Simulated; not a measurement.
Polymorphs of TmSn4Br

Theory: DFT PBE, scalar-relativistic, plane waves, PAW, and for the lanthanide a 4f-in-core norm-conserving potential. Settings: cutoff 690 eV, Γ-centred meshes spaced at most about 0.3 Å⁻¹, and about 0.25 Å⁻¹ or finer for metals (2π included), Gaussian smearing. No spin polarisation.

Energies over the elements count from the elements' standard structures at the same level, with no fitted energy shifts. The references include grey tin and crystalline Br.

All energies are static (0 K, no zero-point motion). The comparison covers the computed candidates alone. The k mesh leaves some 4 meV/atom of noise in the energy of each metallic cell. No dispersion correction is applied, so the spacing and binding between layers, chains or molecules are poorly described (P6mm), and this can change margins and order among such cells. The reference form of Br is held partly by dispersion forces, which this level lacks.

Invented guesses were relaxed alike, and ends that match in structure were merged. ΔE counts from the first row. Coordination counts Sn or Tm atoms around Br (for each partner element, those within 1.25 times its shortest distance or 1.15 times the sum of covalent radii, where it is the nearest in units of that sum or under 1.3; a plus sign parts groups by distance over the sum of covalent radii; the shortest distance is added where it exceeds 1.18 times the sum of covalent radii). The ends were matched against large subsets of the Crystallography Open Database and the Materials Project, so a missing match doesn't prove that a structure is unreported.

```
#          reached from  type and space group  atoms  Å³/atom     coordination  ΔE (meV/atom)  gap on mesh (eV)  in databases
1   TiVB4 type (P6/mmm)      P6/mmm (No. 191)      6     26.7             Br 2              0              0.00      no match
2  LaAlNi4 type (P-6m2)       P-6m2 (No. 187)      6     28.9             Br 3              1              0.00      no match
3           random cell      P6/mmm (No. 191)      6     28.6           Br 2+6             84              0.00      no match
4  TmNi4Au type (F-43m)       F-43m (No. 216)      6     27.9  Br 4 from 3.8 Å            103              0.00      no match
5           random cell        P6mm (No. 183)      6     49.9             Br 1            182              0.00      no match
```

The first two are tied within the noise. The first: Space group P6/mmm (No. 191), hexagonal, a = 5.503 Å, c = 6.111 Å. Tm has 2 Br at 3.06 Å and 12 Sn at 3.53 Å; around Sn lie 5 Sn at 3.05–3.18 Å, 3 Br at 3.53 Å and 3 Tm at 3.53 Å; Br is surrounded by 2 Tm at 3.06 Å and 12 Sn at 3.53 Å. Its energy over the elements is −0.26 eV/atom. Whether it is stable depends on the other phases of the system, which aren't compared here. An observed structure of this formula, if there is one, may be missing.

```yaml
crystal:
  lattice:
    - [5.50287, 0.00000, 0.00000]
    - [-2.75143, 4.76562, 0.00000]
    - [0.00000, 0.00000, 6.11144]
  atoms:
    - { symbol: Tm, position: [0.00000, 0.00000, 0.00000] }
    - { symbol: Sn, position: [0.33333, 0.66667, 0.74989] }
    - { symbol: Sn, position: [0.33333, 0.66667, 0.25011] }
    - { symbol: Sn, position: [0.66667, 0.33333, 0.74989] }
    - { symbol: Sn, position: [0.66667, 0.33333, 0.25011] }
    - { symbol: Br, position: [0.00000, 0.00000, 0.50000] }
```

The second: Space group P-6m2 (No. 187), hexagonal, a = 6.111 Å, c = 5.364 Å. Tm is surrounded by 6 Sn at 3.20 Å, 3 Br at 3.53 Å and 3 Sn at 3.53 Å; Sn on a site of symmetry -6m2 has 6 Sn at 3.22 Å, 3 Tm at 3.53 Å and 3 Br at 3.53 Å; Sn on a site of symmetry mm2 has 6 Sn at 3.02–3.22 Å and 2 Tm at 3.20 Å; Br has 3 Tm at 3.53 Å and 3 Sn at 3.53 Å. The shortest distance is 3.05 Å (Tm–Br and Sn–Sn) in the first and 3.02 Å (Sn–Sn) in the second. Cells relaxed within their symmetry can be saddle points. Some structure types and database cells were kept out of the candidates from the start, so a known form may be missing.

The lanthanide is trivalent by construction, without f bands, f moments or other valences. The reference runs of the other elements, and any phases without the lanthanide, used 420 eV, which shifts energies against them by under 10 meV/atom. The lanthanide's reference is the lowest of its hcp, dhcp and fcc cells.
